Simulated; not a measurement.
# Charge transition levels of O started on a N site next to a Si vacancy in β-Si3N4 (first site at 0.700, 0.670, 0.417 in fractions of the cell)

Supercell of 41 atoms (a = 7.625 Å, b = 7.625 Å, c = 8.731 Å, α = 90.00°, β = 90.00°, γ = 120.00°), the single k point (¼, ¼, ¼) without its symmetry partners, the program with PAW and plane waves, without spin–orbit coupling. Each charge state was relaxed with PBEsol; other functionals are single points on PBEsol atoms; where several starts ran, each row takes the lowest. The valence top and gap of the host come from its small cell on a dense mesh, with the band extrema sought between the mesh points, lined up by the mean potential. Energies hold the monopole and alignment terms (assumed dielectric constant 8) and put the Fermi level at the host's valence top.

PBEsol (host gap 4.19 eV):

```
charge  energy less that of q = +1 (eV)  moment (μB)  nearest atoms to the placed atom or the middle of the vacant sites (Å)
   +1*                            0.000          4.0                                        Si 1.65, Si 1.65, N 2.71, N 2.71
    0*                           -0.545          3.0                                        Si 1.65, Si 1.65, N 2.70, N 2.71
   −1*                           -0.526          2.0                                        Si 1.65, Si 1.65, N 2.70, N 2.70
    −2                            0.437          1.0                                        Si 1.65, Si 1.65, N 2.69, N 2.69
```

**Question.** Where do the PBEsol transition levels lie? A level (q/q′) is [E(q′) − E(q)]/(q − q′).

**Answer.** Among the charges computed, from the valence top: (+1/0) at -0.55 eV (with a starred state), below the gap; (0/−1) at 0.02 eV (with a starred state); (−1/−2) at 0.96 eV (with a starred state).

HSE06 (host gap 5.76 eV):

```csv
charge,energy less that of q = +1 (eV),moment (μB),nearest atoms to the placed atom or the middle of the vacant sites (Å)
+1,0.000,2.0 (absolute 4.2),"Si 1.65, Si 1.65, N 2.71, N 2.71"
0,0.004,1.0 (absolute 3.1),"Si 1.65, Si 1.66, N 2.70, N 2.71"
−1,1.062,2.0,"Si 1.65, Si 1.65, N 2.70, N 2.70"
```

**Question.** Where do the HSE06 transition levels lie? A level (q/q′) is [E(q′) − E(q)]/(q − q′).

**Answer.** Among the charges computed, from the valence top: (+1/0) at 0.00 eV; (0/−1) at 1.06 eV.

**Question.** By HSE06 the formation energies against the elements at the valence top are 7.62 eV (q = +1), 7.63 eV (q = 0), 8.68 eV (q = −1). Which of these states is stable with the Fermi level 1.44 eV above the valence top?

**Answer.** E(q) + q·E_F gives 9.06 eV (q = +1), 7.63 eV (q = 0), 7.24 eV (q = −1), so q = −1 (charges beyond the list could lie lower).

* the charge sits partly or wholly in a band of the host, so this cell can't place a level with this state, and a match or miss with it says little.

A level within a few tenths of an eV of an edge may be shallow, or near the edge only because that functional's gap is too small. A cell of this size at one k point can't place a shallow carrier.

Semilocal functionals tend to spread a hole or an electron that a hybrid traps, and a hybrid on PBEsol atoms lacks the distortion that traps it.

Each state relaxed from few starts and may have missed a lower structure; the structure can change with the charge, also beyond the atoms listed.

The alignment term reaches 0.79 eV here, and the levels are uncertain by a good part of that.

By PBEsol the host's top filled band at this k point lies 0.42 eV below the valence top and its lowest empty band 0.52 eV above the conduction edge. A charge in those bands shifts the levels by as much, and the point-charge term doesn't apply to it.

A level outside the gap means that one of its two charge states isn't stable for a Fermi level in the gap, in this cell.

In HSE06 the complex acts as an acceptor, with (0/−1) at 1.06 eV, low in the gap. The (+1/0) level falls at the valence edge and doesn't establish a donor state.

The chemistry follows from electron counting. Removing Si leaves N 2p dangling orbitals short of four electrons, and O in place of N returns one, so the neutral complex keeps three holes. Oxygen therefore compensates the vacancy only in part, and further electrons can enter N-derived states above the valence top. The Si–O distances are those of ordinary siloxane bonds and hardly change with charge, which suggests that the holes sit mainly on nitrogen rather than in the Si–O bonds.

In the HSE06 neutral and positive states the absolute moments, 3.1 and 4.2, far exceed the net ones, so low net spin here means opposed local moments, not paired electrons. Such solutions are probably spin-contaminated, and they don't settle the order of the true spin multiplets.

Timing: 16 of the runs behind this (inputs of 2 to 42 atoms) took 2.1 s to 1.8 min of wall time each (median 22 s), on 2 to 8 threads of Arm Neoverse V2 (where recorded), plus one NVIDIA GB200 or GB300 GPU for 5 of the runs. Of these: PBEsol single point (5 runs, 2 to 42 atoms), 2.1 to 6.9 s each on 7 to 8 threads, plus one NVIDIA GB300 GPU for 2 of the runs; PBEsol relaxation (3 runs, 41 atoms), 5.3 to 36 s each on 7 to 8 threads, plus one NVIDIA GB200 GPU for one of the runs; HSE06 single point (7 runs, 2 to 42 atoms), 3.9 s to 1.8 min each on 2 to 8 threads, plus one NVIDIA GB200 or GB300 GPU for 2 of the runs. Launch command of the longest: `dft run in.yaml --threads 7 --pin off --max-ram 13300MiB --runs-dir r --events-out ev --progress --plain`. The times give a sense of scale, and aren't a controlled comparison. Some machines were shared, and the program was a development build.
